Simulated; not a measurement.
## Rh-Re-Re-Rh stack of (100) layers: electron–phonon coupling and resistivity

Wanted: the electron–phonon coupling λ, α²F(ω) and the phonon-limited resistivity of Rh-Re-Re-Rh stack of (100) layers, on meshes from cheap to dear.

Main program and level: unnamed code; DFT PBE, scalar-relativistic, plane waves, PAW; PAW set soft_1.

### Step 1. The structure

The cell holds 4 atoms: 2 Rh and 2 Re. Cell: a = 2.750 Å, b = 2.750 Å, c = 16.833 Å, α = 90.0°, β = 90.0°, γ = 90.0°. Vacuum lies along c.

### Step 2. Rough relaxation

The start is far from rest, so a relaxation with loose thresholds does the first part.

input.yaml

```yaml
crystal:
  lattice:
    - [2.74983, 0.0, 0.0]
    - [0.0, 2.74983, 0.0]
    - [0.0, 0.0, 16.83326]
  atoms:
    - { symbol: Rh, position: [0.0, 0.0, 0.32673408] }
    - { symbol: Re, position: [0.5, 0.5, 0.44224469] }
    - { symbol: Re, position: [0.0, 0.0, 0.55775531] }
    - { symbol: Rh, position: [0.5, 0.5, 0.67326592] }
  periodic: [true, true, false]
kpoints:
  mp_grid: { grid: [8, 8, 1] }
hamiltonian:
  xc: pbe
  pseudopotentials: { kind: paw, paw: { folder: soft_1 } }
scf:
  occupations: { method: gaussian, width: 0.1 }
output:
  forces: true
  stress: true
  eigenvalues: true
relax:
  adjacent_minimum: "off"
  f_tol: 0.05
  max_steps: 80
  cell: { stress_2d_tol: 0.02 }
```

The run is started by

```
$ dft run input.yaml --threads 4 --pin off --max-ram 12288MiB --backend cpu --events-out ev --progress --plain --runs-dir out
```

Numbers of over 12 decimals in the logs are rounded to 6 here.

Log:

```text
Warning: crystal.periodic: the lattice vector that does not repeat stood 0.000° off the slab's normal, 16.833 Å along it as the deck builds it. The run solves the slab on a vector along the normal, 35.467 Å long, with every atom where it was (on the deck's vector they left 11.00 Å outside them, and the widest stretch free of ions among them is 1.94 Å). A fractional position that the run reports is one of the run's ce [...]
The last accepted step is kept in <dir> (removed where the run ends without a failure and the disk answers)
crystal.periodic: the lattice vector that does not repeat stood 0.000° off the slab's normal, 16.833 Å along it as the deck builds it. The run solves the slab on a vector along the normal, 35.467 Å long, with every atom where it was (on the deck's vector they left 11.00 Å outside them, and the widest stretch free of ions among them is 1.94 Å). A fractional position that the run reports is one of the run's cell, which [...]
Engine: dft, aarch64-unknown-linux-gnu
Pseudopotentials: kind: paw
Pseudopotential: Rh, paw, valence charge 17, recommended cutoff 420 eV (normal), soft_1/Rh.paw
Pseudopotential: Re, paw, valence charge 15, recommended cutoff 420 eV (normal), soft_1/Re.paw
Functional definition: PBE
  parameter kappa = 0.804
  parameter beta = 0.066725
  exchange = pbe_x(kappa = kappa, mu = beta*pi^2/3)
  correlation = pbe_c(beta = beta)
Crystal: 4 atoms, lattice volume = 268.182 Å³
Basis set: ecut = 420 eV, 5331 PW (Γ), exchange–correlation on 40×40×480 points (8 copies of the dense FFT grid, shifted against one another)
Bands: 39, of which v1, the nominal top of the filled ones, is band 32 counted from 1 (31 counted from 0)
Symmetry: 16 space group operations
Space group: P4/nmm (ITA 129), of the structure as read, at distance tolerance 6.4e-5 Å
k-points: 15 of 64
Non-local potential: Rh, projectors of the file, l = 0: 3, l = 1: 2, l = 2: 2, l = 3: 1
Non-local potential: Re, projectors of the file, l = 0: 3, l = 1: 2, l = 2: 2, l = 3: 1
PAW form: soft (Blöchl's): semilocal exchange-correlation on the pseudo side does not see the compensation charge
PAW one-centre angular grid: Rh, 590 points (default); XC on 64 Gauss nodes
PAW one-centre angular grid: Re, 590 points (default); XC on 64 Gauss nodes
Initial density: superposition of atomic densities (neutral atoms: chi_scale 0, normalization atom)
Initial wavefunctions: pseudopotential atomic-orbital guess
Functional: x = pbe(κ = 0.804, μ = 0.219515), c = pbe(β = 0.066725)
SCF iter   1: F=—  HF=-34545.458559 eV  |F-HF|=—  |Δ(HF+E_count)|=         —  Δρ=6.21e-2  dr2=5.25e1  ethr=3.10e-3  ⟨swp⟩=16.3  Hψ=4414  notcnv=0
preconditioner: auto → LDOS  [metal: Δε(μ)=0.057 eV  Ē_g=5.068 eV  σ=0.100 eV  W_gap=0.29  n_scr=24 (ndim 8)  ℏωp=12.8 eV  f_vac=0.722  D(μ)=6.13/eV (n_scr^D=22)  β→1.0]
SCF iter   2: F=—  HF=-34543.956991 eV  |F-HF|=—  |Δ(HF+E_count)|=    1.50e0  Δρ=4.38e-2  dr2=1.29e1  ethr=3.10e-3  ⟨swp⟩=4.3  Hψ=1786  notcnv=0  defer=22
SCF iter   3: F=—  HF=-34542.636154 eV  |F-HF|=—  |Δ(HF+E_count)|=    1.32e0  Δρ=6.75e-3  dr2=4.01e-1  ethr=3.10e-3  ⟨swp⟩=3.9  Hψ=1639  notcnv=0  defer=19
SCF iter   4: F=—  HF=-34542.593997 eV  |F-HF|=—  |Δ(HF+E_count)|=   4.22e-2  Δρ=1.97e-3  dr2=2.27e-2  ethr=6.27e-4  ⟨swp⟩=3.5  Hψ=1414  notcnv=0  defer=19
SCF iter   5: F=—  HF=-34542.591927 eV  |F-HF|=—  |Δ(HF+E_count)|=   2.07e-3  Δρ=8.00e-4  dr2=1.79e-3  ethr=3.54e-5  ⟨swp⟩=3.7  Hψ=1290  notcnv=0  defer=19
SCF iter   6: F=—  HF=-34542.592935 eV  |F-HF|=—  |Δ(HF+E_count)|=   1.01e-3  Δρ=3.28e-4  dr2=4.37e-4  ethr=2.80e-6  ⟨swp⟩=3.7  Hψ=1251  notcnv=0  defer=19
SCF iter   7: F=—  HF=-34542.592939 eV  |F-HF|=—  |Δ(HF+E_count)|=   4.20e-6  Δρ=9.23e-5  dr2=4.92e-5  ethr=6.83e-7  ⟨swp⟩=3.5  Hψ=1141  notcnv=0  defer=19
SCF iter   8: F=—  HF=-34542.592820 eV  |F-HF|=—  |Δ(HF+E_count)|=   1.19e-4  Δρ=2.92e-5  dr2=2.16e-6  ethr=7.68e-8  ⟨swp⟩=2.9  Hψ=1131  notcnv=0  defer=19
iter 9 did not close the SCF: its close was put off until two iterations running show no level that it waits for move by more than its bar (scf_convergence_deferred on its scf_iter line)
SCF iter   9: F=-34542.592823 eV  HF=-34542.592822 eV  |F-HF|=1.19e-7  |Δ(HF+E_count)|=   2.22e-6  Δρ=5.97e-6  dr2=3.31e-8  ethr=1.56e-10  ⟨swp⟩=16.3  Hψ=4822  notcnv=0
iter 10 did not close the SCF: its close was put off until two iterations running show no level that it waits for move by more than its bar (scf_convergence_deferred on its scf_iter line)
SCF iter  10: F=-34542.592823 eV  HF=-34542.592823 eV  |F-HF|=3.55e-8  |Δ(HF+E_count)|=   8.86e-8  Δρ=1.48e-6  dr2=5.62e-9  ethr=5.18e-11  ⟨swp⟩=4.7  Hψ=2548  notcnv=0
SCF iter  11: F=-34542.592823 eV  HF=-34542.592823 eV  |F-HF|=3.32e-9  |Δ(HF+E_count)|=   3.56e-8  Δρ=2.43e-7  dr2=8.09e-11  ethr=8.79e-12  ⟨swp⟩=3.3  Hψ=2030  notcnv=0
SCF 1 converged in 11 iterations: F = -34542.592823 eV  dr2 = 8.09e-11
  greatest PAW one-centre occupation: 1.000 electrons in one spin orbital (limit 2), on the Rh atom at site 3 (counted from 0), in its partial waves of l = 0
relax step   1: F+E_penalty+E_count = -34542.59282255 eV  Δ(F+E_penalty+E_count) = +0.000e0 eV  max|allowed force component| = 1.259e0 eV/Å  Δτ_max = 0.0000 Å  P = -8.282 N/m  Ω = 268.182 Å³  fix = [c, alpha, beta]  reactions: c +0.000 N/m  (11 SCF iters, dr2 threshold 1.00e-7 eV, accepted)
Crystal: 4 atoms, lattice volume = 260.784 Å³
Basis set: ecut = 420 eV, 5187 PW (Γ), exchange–correlation on 40×40×480 points (8 copies of the dense FFT grid, shifted against one another)
Initial density: handed on by an earlier stage of this run
Initial wavefunctions: those handed on with the density
SCF iter   1: F=—  HF=-34542.924824 eV  |F-HF|=—  |Δ(HF+E_count)|=         —  Δρ=1.83e-2  dr2=2.83e0  ethr=3.10e-3  ⟨swp⟩=13.3  Hψ=3402  notcnv=0
preconditioner: auto → LDOS  [metal: Δε(μ)=0.075 eV  Ē_g=5.427 eV  σ=0.100 eV  W_gap=0.36  n_scr=24 (ndim 8)  ℏωp=13.0 eV  f_vac=0.739  D(μ)=7.15/eV (n_scr^D=24)  β→1.0]
SCF iter   2: F=—  HF=-34542.817427 eV  |F-HF|=—  |Δ(HF+E_count)|=   1.07e-1  Δρ=7.25e-3  dr2=3.46e-1  ethr=3.10e-3  ⟨swp⟩=3.0  Hψ=1238  notcnv=0  defer=21
SCF iter   3: F=—  HF=-34542.782476 eV  |F-HF|=—  |Δ(HF+E_count)|=   3.50e-2  Δρ=4.83e-3  dr2=1.01e-1  ethr=5.41e-4  ⟨swp⟩=3.3  Hψ=1262  notcnv=0  defer=21
SCF iter   4: F=—  HF=-34542.761363 eV  |F-HF|=—  |Δ(HF+E_count)|=   2.11e-2  Δρ=7.25e-4  dr2=1.39e-3  ethr=1.57e-4  ⟨swp⟩=2.9  Hψ=1118  notcnv=0  defer=20
SCF iter   5: F=—  HF=-34542.761617 eV  |F-HF|=—  |Δ(HF+E_count)|=   2.53e-4  Δρ=2.41e-4  dr2=2.23e-4  ethr=2.18e-6  ⟨swp⟩=3.9  Hψ=1459  notcnv=0  defer=20
[...]
SCF iter   6: F=—  HF=-34542.882108 eV  |F-HF|=—  |Δ(HF+E_count)|=   7.64e-6  Δρ=4.52e-5  dr2=9.59e-6  ethr=5.34e-8  ⟨swp⟩=3.3  Hψ=1212  notcnv=0  defer=1
SCF iter   7: F=—  HF=-34542.882109 eV  |F-HF|=—  |Δ(HF+E_count)|=   7.55e-7  Δρ=9.38e-6  dr2=4.96e-7  ethr=1.50e-8  ⟨swp⟩=3.3  Hψ=1169  notcnv=0  defer=1
SCF iter   8: F=-34542.882109 eV  HF=-34542.882109 eV  |F-HF|=1.56e-8  |Δ(HF+E_count)|=   2.89e-7  Δρ=5.07e-6  dr2=1.11e-7  ethr=6.25e-10  ⟨swp⟩=13.6  Hψ=3446  notcnv=0
SCF 3 converged in 8 iterations: F = -34542.882109 eV  dr2 = 1.11e-7
relax step   3: F+E_penalty+E_count = -34542.88210940 eV  Δ(F+E_penalty+E_count) = -1.205e-1 eV  max|allowed force component| = 6.767e-1 eV/Å  Δτ_max = 0.0695 Å  P = +1.057 N/m  Ω = 264.014 Å³  energy of the carried Pulay correction = +5.192e-4 eV  fix = [c, alpha, beta]  reactions: c +0.000 N/m  (8 SCF iters, dr2 threshold 4.00e-7 eV, accepted)
[...]
relax step   4: F+E_penalty+E_count = -34542.91235531 eV  Δ(F+E_penalty+E_count) = -3.025e-2 eV  max|allowed force component| = 9.263e-2 eV/Å  Δτ_max = 0.0489 Å  P = +0.594 N/m  Ω = 264.623 Å³  energy of the carried Pulay correction = +4.428e-4 eV  fix = [c, alpha, beta]  reactions: c +0.000 N/m  (6 SCF iters, dr2 threshold 4.00e-7 eV, accepted)
[...]
relax step   5: F+E_penalty+E_count = -34542.91369460 eV  Δ(F+E_penalty+E_count) = -1.339e-3 eV  max|allowed force component| = 1.313e-2 eV/Å  Δτ_max = 0.0098 Å  P = +0.101 N/m  Ω = 265.478 Å³  energy of the carried Pulay correction = +3.359e-4 eV  fix = [c, alpha, beta]  reactions: c +0.000 N/m  (5 SCF iters, dr2 threshold 4.00e-7 eV, accepted)
[...]
relax step   6: F+E_penalty+E_count = -34542.91370892 eV  Δ(F+E_penalty+E_count) = -1.431e-5 eV  max|allowed force component| = 2.355e-3 eV/Å  Δτ_max = 0.0019 Å  P = +0.014 N/m  Ω = 265.681 Å³  energy of the carried Pulay correction = +3.105e-4 eV  fix = [c, alpha, beta]  reactions: c +0.000 N/m  (6 SCF iters, dr2 threshold 1.02e-8 eV, accepted)
[...]
relax step   7: F+E_penalty+E_count = -34542.91332920 eV  Δ(F+E_penalty+E_count) = +3.797e-4 eV  max|allowed force component| = 2.493e-3 eV/Å  Δτ_max = 0.0000 Å  P = +0.028 N/m  Ω = 265.681 Å³  fix = [c, alpha, beta]  reactions: c +0.000 N/m  stress off target by 2.78e-2 N/m on what of the cell is left free  SCF on the basis re-selected at this cell (its energy is not comparable with the rows above)  (7 SCF iters)
[...]
relax step   8: F+E_penalty+E_count = -34542.91332686 eV  Δ(F+E_penalty+E_count) = +2.331e-6 eV  max|allowed force component| = 2.611e-4 eV/Å  Δτ_max = 0.0001 Å  P = -0.002 N/m  Ω = 265.703 Å³  energy of the carried Pulay correction = -3.116e-6 eV  fix = [c, alpha, beta]  reactions: c +0.000 N/m  (5 SCF iters, dr2 threshold 7.72e-10 eV, accepted)
iter 1 solved again at ethr=1.82e-7 eV; its pass at ethr=3.10e-3 eV (dr2=1.16e-4 eV) is discarded
SCF iter   1: F=—  HF=-34542.913481 eV  |F-HF|=—  |Δ(HF+E_count)|=         —  Δρ=9.19e-7  dr2=3.07e-9  ethr=1.82e-7  ⟨swp⟩=7.2  Hψ=7299  notcnv=0
eigensolver tolerance schedule: the retry pair's looser diagonalisation over-reported the residual by 37884.97 of it (diagonalisation noise at an unbounded share of the residual, at the tolerance the schedule requests for it); recorded, not acted on — ethr = c·dr2/N_el stays at c = 1.0e-1
SCF iter   2: F=—  HF=-34542.913334 eV  |F-HF|=—  |Δ(HF+E_count)|=   1.46e-4  Δρ=1.29e-6  dr2=5.25e-9  ethr=4.80e-12  ⟨swp⟩=7.7  Hψ=2906  notcnv=0
SCF iter   3: F=—  HF=-34542.913334 eV  |F-HF|=—  |Δ(HF+E_count)|=   2.61e-9  Δρ=4.55e-7  dr2=5.97e-10  ethr=4.80e-12  ⟨swp⟩=3.7  Hψ=1233  notcnv=0
SCF iter   4: F=—  HF=-34542.913334 eV  |F-HF|=—  |Δ(HF+E_count)|=  1.89e-10  Δρ=2.95e-7  dr2=2.59e-10  ethr=1.00e-12  ⟨swp⟩=2.3  Hψ=869  notcnv=0
SCF iter   5: F=—  HF=-34542.913334 eV  |F-HF|=—  |Δ(HF+E_count)|=  6.55e-11  Δρ=8.58e-8  dr2=2.29e-11  ethr=1.00e-12  ⟨swp⟩=1.5  Hψ=652  notcnv=0
SCF iter   6: F=—  HF=-34542.913334 eV  |F-HF|=—  |Δ(HF+E_count)|=  5.09e-11  Δρ=3.01e-8  dr2=3.13e-12  ethr=1.00e-12  ⟨swp⟩=1.5  Hψ=712  notcnv=0
SCF iter   7: F=—  HF=-34542.913334 eV  |F-HF|=—  |Δ(HF+E_count)|=  8.73e-11  Δρ=5.72e-8  dr2=8.19e-12  ethr=1.00e-12  ⟨swp⟩=16.3  Hψ=4150  notcnv=0  recentre
SCF iter   8: F=-34542.913334 eV  HF=-34542.913334 eV  |F-HF|=5.09e-11  |Δ(HF+E_count)|=  1.60e-10  Δρ=2.26e-8  dr2=1.06e-12  ethr=1.00e-12  ⟨swp⟩=7.5  Hψ=3366  notcnv=0
SCF 9 converged in 8 iterations: F = -34542.913334 eV  dr2 = 1.06e-12
relax step   9: F+E_penalty+E_count = -34542.91333434 eV  Δ(F+E_penalty+E_count) = -7.475e-6 eV  max|allowed force component| = 2.620e-4 eV/Å  Δτ_max = 0.0000 Å  P = -0.002 N/m  Ω = 265.703 Å³  fix = [c, alpha, beta]  reactions: c +0.000 N/m  stress off target by 2.45e-3 N/m on what of the cell is left free  SCF on the basis re-selected at this cell (its energy is not comparable with the rows above)  (8 SCF iters)
basis re-selected at this cell: Δ(F+E_penalty+E_count) = -7.475e-6 eV, ΔP = -0.000 N/m vs the last step (what re-selecting the basis moved, of the pressure what is left beyond the Pulay correction that the steps carried, after the strain that the cell walked since its last selection, with what the two solves' SCF thresholds leave and, on support functions, any second-order correction that the steps lacked; it is no m [...]
SCF converged after 8 iterations
Free energy (F): -34542.913334 eV
Harris-Foulkes:  -34542.913334 eV  (|F-HF|=5.09e-11)
Internal energy: -34542.887292 eV  (E = F + TS)
E sigma→0 (E₀):  -34542.900313 eV
Entropy (-TS):   -0.026042 eV (-6.511 meV/atom)
Fermi energy:    -4.645741 eV
--- Per-component energies (eV) ---
  E_band       = -2093.634348
  E_kinetic    = 2118.801286
  E_local      = -318165.269296  (includes V_loc(G=0)·N_el)
  E_nonlocal   = 759.646336
  E_hartree    = 157580.109509
  E_xc         = -1114.297447
  E_vxc        = -1083.254292  (∫ρ·V_xc dr)
  E_paw        = -24617.402145  (= ΣΔE_a)
  E_vpaw       = -883.777675  (= ΣTr[D̂ρ^β])
  E_aug_tail   = 0.000275  (compensation charges beyond the density's cutoff)
  E_ewald      = 148895.524189
  E_smearing   = -0.026042  (= −TS)
  E_closure    = 0.000000  (closes the sum)
  Σ components = -34542.913334   (vs F -34542.913334, Δ=0.00e0)
--- Forces (eV/Å), atoms counted from 1 ---
  atom   1  Rh    -0.00000000     0.00000000     0.00026198
  atom   2  Re    -0.00000000     0.00000000    -0.00015690
  atom   3  Re    -0.00000000     0.00000000     0.00015690
  atom   4  Rh    -0.00000000     0.00000000    -0.00026198
  max |Σ_I F_I| component: 3.04e-25 eV/Å
--- 2D stress c σ (N/m, compression-positive) ---
       -0.002446       0.000000       0.000000
        0.000000      -0.002446       0.000000
        0.000000       0.000000       0.000000
  P = ½ c Tr σ = -0.0024 N/m
--- Band table (eV; the first three rows and the last of 15) ---
  k-point 0: bands = [... 28 lower, -6.2718, -5.8473, -5.0581, -5.0112, -4.8348, -4.0841, -4.0841, -3.3111, ... 3 higher]
  k-point 1: bands = [... 28 lower, -5.7294, -5.7165, -5.4946, -5.3679, -4.9310, -4.9037, -3.9522, -3.2069, ... 3 higher]
  k-point 2: bands = [... 28 lower, -6.2357, -6.1524, -6.0077, -5.9494, -4.7439, -4.4833, -4.1262, -3.3576, ... 3 higher]
  k-point 14: bands = [... 28 lower, -3.5719, -3.5719, -3.5259, -3.5259, -2.5621, -2.5621, -0.5363, -0.5363, ... 3 higher]
--- Relaxed structure (7 steps of the walk, 7 accepted, 2 SCFs on fresh bases) ---
  F+E_penalty+E_count = -34542.91333434 eV   max|allowed force component| = 2.620e-4 eV/Å   (the final SCF, on the basis selected at the relaxed cell)
  cell:  # Å, volume = 265.7026 Å³
    - [2.737087, 0, 0.0]
    - [0, 2.737087, 0.0]
    - [0.0, 0.0, 35.466521]
  atoms:
    - { symbol: Rh, position: [0, 0, 0.158583] }
    - { symbol: Re, position: [0.500000, 0.500000, 0.207387] }
    - { symbol: Re, position: [0, 0, 0.267237] }
    - { symbol: Rh, position: [0.500000, 0.500000, 0.316041] }
```

Wall time 28 s (4 threads of Arm Neoverse V2, shared host); peak memory 0.68 GiB; 1.8 min of CPU time.

Step by step:

| step | energy less that of the first step (eV) | largest force component (eV/Å) | volume (Å³) |
| --- | --- | --- | --- |
| 1 | 0.0000 | 1.2591 | 268.18 |
| 2 | -0.1687 | 0.8003 | 260.78 |
| 3 | -0.2893 | 0.6767 | 264.01 |
| 4 | -0.3195 | 0.0926 | 264.62 |
| 5 | -0.3209 | 0.0131 | 265.48 |
| 6 | -0.3209 | 0.0024 | 265.68 |
| 7* | -0.3205 | 0.0025 | 265.68 |
| 8 | -0.3205 | 0.0003 | 265.70 |
| 9* | -0.3205 | 0.0003 | 265.70 |

Relaxation steps marked * repeat the geometry before them on a plane-wave basis chosen anew for their cell, so energy and pressure can jump there.

The run keeps the 16 symmetry operations that it works with, so distortions that break them were not tested.

| cell as run | before | after | change |
| --- | --- | --- | --- |
| a (Å) | 2.750 | 2.737 | -0.5 % |
| b (Å) | 2.750 | 2.737 | -0.5 % |

The atoms that moved most (Å, along periodic axes as changes of fractional coordinates times the final cell, across vacuum about the mean position):

| atom | dx | dy | dz | length |
| --- | --- | --- | --- | --- |
| Rh1 | 0.000 | 0.000 | 0.124 | 0.124 |
| Rh4 | 0.000 | 0.000 | -0.124 | 0.124 |
| Re2 | 0.000 | 0.000 | -0.089 | 0.089 |
| Re3 | 0.000 | 0.000 | 0.089 | 0.089 |

Final coordinates:

```cif
data_structure
_symmetry_space_group_name_H-M 'P 1'
_symmetry_Int_Tables_number 1
_cell_length_a 2.7371
_cell_length_b 2.7371
_cell_length_c 35.4665
_cell_angle_alpha 90.000
_cell_angle_beta 90.000
_cell_angle_gamma 90.000
_cell_volume 265.70
loop_
_atom_site_label
_atom_site_type_symbol
_atom_site_fract_x
_atom_site_fract_y
_atom_site_fract_z
_atom_site_occupancy
Rh1 Rh 0.00000 0.00000 0.15858 1
Re2 Re 0.50000 0.50000 0.20739 1
Re3 Re 0.00000 0.00000 0.26724 1
Rh4 Rh 0.50000 0.50000 0.31604 1
```

Numbers from this step:

```yaml
metallic_on_mesh: yes
gap_on_the_k_mesh: 0 eV
```

The relaxation ends with a largest force component of 2.6e-4 eV/Å.

### Step 3. Relaxation

Lattice constant and positions set the bands and the force constants, so the cell is relaxed first.

input.yaml, the sections that differ from step 2:

```yaml
crystal:
  lattice:
    - [2.7370868991, 0.0, 0.0]
    - [0.0, 2.7370868991, 0.0]
    - [0.0, 0.0, 35.466521122]
  atoms:
    - { symbol: Rh, position: [0.0, 0.0, 0.1585829422] }
    - { symbol: Re, position: [0.5, 0.5, 0.2073871525] }
    - { symbol: Re, position: [0.0, 0.0, 0.2672367877] }
    - { symbol: Rh, position: [0.5, 0.5, 0.316040998] }
  periodic: [true, true, false]
kpoints:
  mp_grid: { grid: [10, 10, 1] }
relax:
  adjacent_minimum: "off"
  f_tol: 0.005
  max_steps: 80
  cell: { stress_2d_tol: 0.02 }
# hamiltonian, scf, output: as in step 2
```

Log:

```text
[the first part of the log is left out]
  E_vpaw       = -883.739323  (= ΣTr[D̂ρ^β])
  E_aug_tail   = 0.000229  (compensation charges beyond the density's cutoff)
  E_ewald      = 149879.946823
  E_smearing   = -0.021584  (= −TS)
  E_closure    = -0.000000  (closes the sum)
  Σ components = -34542.931593   (vs F -34542.931593, Δ=0.00e0)
--- Forces (eV/Å), atoms counted from 1 ---
  atom   1  Rh    -0.00000000     0.00000000    -0.00000004
  atom   2  Re     0.00000000     0.00000000     0.00020452
[...]
0.000000      -0.001244       0.000000
        0.000000       0.000000       0.000000
  P = ½ c Tr σ = -0.0012 N/m
--- Band table (eV; the first three rows and the last of 21) ---
[...]
--- Relaxed structure (5 steps of the walk, 4 accepted, 1 SCFs on fresh bases) ---
[...]
cell:  # Å, volume = 263.6398 Å³
    - [2.726441, 0, 0.0]
    - [0, 2.726441, 0.0]
    - [0.0, 0.0, 35.466521122]
  atoms:
    - { symbol: Rh, position: [0, 0, 0.158125] }
    - { symbol: Re, position: [0.5, 0.5, 0.207806] }
    - { symbol: Re, position: [0, 0, 0.266818] }
    - { symbol: Rh, position: [0.5, 0.5, 0.316499] }
```

Wall time 25 s (4 threads); peak memory 0.69 GiB; 95 s of CPU time.

Relaxation path:

| step | energy less that of the first step (eV) | largest force component (eV/Å) | volume (Å³) |
| --- | --- | --- | --- |
| 1 | 0.0000 | 0.3819 | 265.70 |
| 2 | 0.0065 | 0.4263 | 263.12 |
| 3 | -0.0074 | 0.1295 | 265.03 |
| 4 | -0.0104 | 0.0095 | 263.48 |
| 5 | -0.0104 | 0.0002 | 263.64 |
| 6 | -0.0101 | 0.0002 | 263.64 |

The log counts 1 steps on a newly chosen plane-wave basis, not all of them marked here; energy and pressure can jump at such steps. Relaxation step 2 was tried and not accepted.

| cell as run | before | after | change |
| --- | --- | --- | --- |
| a (Å) | 2.737 | 2.726 | -0.4 % |
| b (Å) | 2.737 | 2.726 | -0.4 % |

The atoms that moved most (Å, along periodic axes as changes of fractional coordinates times the final cell, across vacuum about the mean position):

| atom | dx | dy | dz | length |
| --- | --- | --- | --- | --- |
| Rh1 | 0.000 | 0.000 | -0.016 | 0.016 |
| Rh4 | 0.000 | 0.000 | 0.016 | 0.016 |
| Re2 | 0.000 | 0.000 | 0.015 | 0.015 |
| Re3 | 0.000 | 0.000 | -0.015 | 0.015 |

Final coordinates:

```xyz
4
Lattice="2.7264 0.0000 0.0000 0.0000 2.7264 0.0000 0.0000 0.0000 35.4665" Properties=species:S:1:pos:R:3
Rh    0.0000    0.0000    5.6081
Re    1.3632    1.3632    7.3702
Re    0.0000    0.0000    9.4631
Rh    1.3632    1.3632   11.2251
```

The relaxation ends with a largest force component of 2.0e-4 eV/Å.

(Part 1 of 3 ends here.)

[Logs are printed without paths, hosts, clocks, repeated set-up lines and the standing remarks that a program may print on its own settings, such as how far it seeks lower states.]

[Hosts, paths, dates, database ids (printed as entryN), source tags and the programs' standing remarks are cut or masked in the printed files.]
